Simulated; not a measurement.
input.yaml

```yaml
crystal:
  lattice:
    - [3.7024096065, 0.0, 0.0]
    - [-1.8512048033, 3.2063807744, 0.0]
    - [0.0, 0.0, 12.4531349894]
  atoms:
    - { symbol: Pr, position: [1.0, 0.0, 0.0], spin: 2.391 }
    - { symbol: Pr, position: [1.0, 0.0, 0.5], spin: 2.391 }
    - { symbol: Pr, position: [0.3333333333, 0.6666666667, 0.75], spin: -2.415 }
    - { symbol: Pr, position: [0.6666666667, 0.3333333333, 0.25], spin: -2.415 }
hamiltonian:
  xc: rpbe
  pseudopotentials:
    kind: paw
    paw:
      Pr: "pseudopotentials/Pr.paw"
basis:
  ecutwfc: 420
  fft_grid_basis: typed
kpoints:
  mp_grid: { grid: [13, 13, 4], shift: [0, 0, 0] }
magnetization:
  spin_polarized: true
scf:
  occupations: { method: fermi_dirac, width: 0.05 }
output:
  stress: true
```

Output

```
band count auto-derived: 59 (N_el = 52.0; filled up to band 26; 37 by the electrons, moments and atoms)
Engine: dft, x86_64-unknown-linux-gnu
Pseudopotentials: kind: paw
Pseudopotential: Pr, paw, valence charge 13, recommended cutoff 420 eV (normal) 
Functional definition: RPBE
  parameter kappa = 0.804
  parameter beta = 0.06672455060314922
  exchange = rpbe_x(kappa = kappa, mu = beta*pi^2/3)
  correlation = pbe_c(beta = beta)
Crystal: 4 atoms, lattice volume = 147.835 Å³
Basis set: ecut = 420 eV, 2921 PW (Γ)
Bands: 59, of which v1, the nominal top of the filled ones, is band 26 counted from 1 (25 counted from 0)
Symmetry: 24 space group operations
Space group: P63/mmc (ITA 194), of the structure as read, at distance tolerance 5.3e-5 Å
Magnetic group: BNS 194.263 (UNI 1493), of the structure as read, at distance tolerance 5.3e-5 Å
k-points: 63 of 676
Non-local potential: Pr, projectors of the file, l = 0: 3, l = 1: 2, l = 2: 2, l = 3: 3
PAW form: soft (Blöchl's): semilocal exchange-correlation on the pseudo side does not see the compensation charge
PAW frozen core: Pr, regenerated for the run's functional, and the local potential with it (the file was generated under x = pbe(κ = 0.804, μ = 0.2195149727645171), c = pbe(β = 0.06672455060314922))
PAW one-centre angular grid: Pr, 590 points (default); XC on 64 Gauss nodes
Initial density: superposition of atomic densities (chi_scale 0.1, normalization cell)
Starting moments: Σ|m| = 9.612 μB on 4 of 4 sites
Initial wavefunctions: pseudopotential atomic-orbital guess
Functional: x = rpbe, c = pbe(β = 0.06672455060314922)
iter 1 solved again at ethr=4.60e-4 eV; its pass at ethr=3.10e-3 eV (dr2=2.39e-1 eV) is discarded
SCF iter   1: F=—  HF=-27775.063810 eV  |F-HF|=—  |Δ(HF+E_count)|=         —  Δρ=3.14e-2 (↑3.14e-2 ↓3.13e-2)  dr2=2.43e-1  dr2_m=1.27e0  M=-0.093 μB ∫|m|=9.163 μB  β_m=0.30  ethr=4.60e-4  ⟨swp⟩=1.9  Hψ=33276  notcnv=0
Mixer restart at iter 1: flushing history
spin=Collinear: Kerker preconditioning applied to the charge; magnetization (m = ρ↑ − ρ↓) channel mixes plain (no charge-response kernel on spin).
SCF iter   2: F=—  HF=-27775.828261 eV  |F-HF|=—  |Δ(HF+E_count)|=         —  Δρ=2.38e-2 (↑2.38e-2 ↓2.38e-2)  dr2=7.40e-2  dr2_m=7.34e-1  M=-0.086 μB ∫|m|=9.335 μB  β_m=0.30  ethr=4.60e-4  ⟨swp⟩=2.0  Hψ=14868  notcnv=0
...
Magnetization: -0.0659 μB (25.9670 up, 26.0330 down)
Absolute magnetization: 10.4412 μB (∫|ρ↑−ρ↓|, with the PAW one-centre terms)
Spin contamination: 4.5786 ħ² per cell (⟨S²⟩ above its minimum at these occupations)
Per-site moments (μB) at R_I (Å): [(2.425152464723566, 1.5272439626706407), (2.4251524647235683, 1.5272439626706407), (-2.448027465808741, 1.5272439626706407), (-2.4480274658087455, 1.5272439626706407)]
Free energy (F): -27777.760797 eV
Harris-Foulkes:  -27777.760797 eV  (|F-HF|=1.75e-8)
Internal energy: -27777.570386 eV  (E = F + TS)
E sigma→0 (E₀):  -27777.665591 eV
Entropy (-TS):   -0.190411 eV (-47.603 meV/atom)
Fermi energy:    11.176715 eV
--- Per-component energies (eV) ---
  E_band       = -135.857044
  E_kinetic    = 1351.796176
  E_local      = -2571.839648  (includes V_loc(G=0)·N_el)
  E_nonlocal   = 278.961251
  E_hartree    = 895.238425
  E_xc         = -883.580673
  E_vxc        = -965.171919  (∫ρ·V_xc dr)
  E_paw        = -22628.153814  (= ΣΔE_a)
  E_vpaw       = -20.079175  (= ΣTr[D̂ρ^β])
  E_aug_tail   = -0.000000  (compensation charges beyond the density's cutoff)
  E_ewald      = -4219.640646
  E_core_change = -0.351456  (= ΣΔE_core)
  E_smearing   = -0.190411  (= −TS)
  E_closure    = 0.000000  (closes the sum)
  Σ components = -27777.760797   (vs F -27777.760797, Δ=0.00e0)
--- Stress (GPa, compression-positive) ---
       -0.257148      -0.063395      -0.008470
       -0.063395      -0.183946       0.014671
       -0.008367       0.014491      -0.502136
  P = ⅓ Tr σ = -0.3144 GPa (-3.144 kbar)
--- Band table (eV; the first three rows and the last of 378) ---
  k-point 0 ↑: bands = ["-24.8359", "-24.8333", "-23.7457", "-23.7420", "-7.1066", "-6.8930", "-6.4304", "-6.4270", "-6.4228", "-6.4195", "-6.0613", "-5.7963", "-5.5347", "-5.5316", "-5.5267", "-5.5242", "7.6793", "8.7420", "9.2990", "9.6248", "10.7491", "10.8136", "10.9124", "10.9616", "11.0762", "11.0785", "11.6946", "11.6990", "11.8477", "11.8778", "11.9022", "11.9045", "11.9179", "12.1006", "12.1047", "12.4913", "12.5127", "12.6058", "12.6106", "12.6169", "12.7156", "12.7436", "12.7940", "12.8379", "12.8768", "12.9233", "12.9309", "12.9524", "12.9802", "13.0299", "13.0450", "13.0639", "13.3476", "13.3633", "13.4049", "13.5280", "13.5369", "13.5905", "13.6599"]
  k-point 1 ↑: bands = ["-24.8355", "-24.8337", "-23.7451", "-23.7426", "-7.0809", "-6.9319", "-6.4299", "-6.4275", "-6.4223", "-6.4200", "-6.0149", "-5.8296", "-5.5341", "-5.5318", "-5.5267", "-5.5248", "7.7826", "8.4718", "9.4559", "9.6217", "10.7684", "10.8104", "10.9171", "10.9541", "11.0765", "11.0781", "11.6968", "11.6994", "11.8801", "11.9022", "11.9037", "11.9124", "11.9749", "12.1011", "12.1040", "12.4697", "12.5576", "12.6065", "12.6157", "12.6239", "12.6866", "12.7047", "12.7097", "12.8635", "12.8779", "12.9130", "12.9504", "12.9556", "13.0048", "13.0401", "13.0829", "13.0843", "13.3483", "13.3657", "13.4082", "13.4838", "13.5022", "13.5309", "13.5907"]
  k-point 2 ↑: bands = ["-24.8346", "-24.8346", "-23.7438", "-23.7438", "-7.0125", "-7.0125", "-6.4287", "-6.4287", "-6.4212", "-6.4212", "-5.9162", "-5.9162", "-5.5328", "-5.5328", "-5.5259", "-5.5259", "8.0716", "8.0716", "9.5870", "9.5870", "10.7973", "10.7973", "10.9346", "10.9346", "11.0773", "11.0773", "11.6992", "11.6992", "11.8971", "11.8971", "11.9033", "11.9033", "12.1025", "12.1025", "12.2585", "12.2585", "12.6110", "12.6110", "12.6475", "12.6475", "12.6701", "12.6701", "12.7341", "12.7341", "12.8860", "12.8860", "12.9452", "12.9452", "13.0714", "13.0714", "13.1113", "13.1113", "13.3490", "13.3490", "13.4394", "13.4394", "13.4851", "13.4851", "13.5162"]
  k-point 188 ↓: bands = ["-24.7398", "-24.7397", "-23.6491", "-23.6489", "-7.3311", "-7.2982", "-6.8898", "-6.7860", "-6.6731", "-6.6709", "-6.3881", "-6.2958", "-5.8700", "-5.8472", "-5.7868", "-5.7794", "9.6265", "9.7135", "10.0259", "10.2647", "10.4967", "10.7330", "10.8971", "10.9544", "11.1216", "11.1384", "11.1558", "11.2677", "11.4530", "11.6267", "11.6954", "11.7759", "11.8253", "11.8727", "11.9345", "11.9375", "12.0282", "12.1543", "12.4962", "12.5767", "12.5985", "12.6500", "12.6515", "12.7106", "12.7487", "12.7808", "12.8656", "12.9981", "13.2607", "13.3604", "13.3846", "13.4232", "13.4239", "13.4517", "13.4729", "13.7321", "14.1413", "14.4269", "15.3288"]
```

The f occupation was not exhaustively searched.

The RPBE equation of state behind this (4 atoms in its input) took 12 min (wall time) on 4 threads (processor not recorded). The program was a development build.
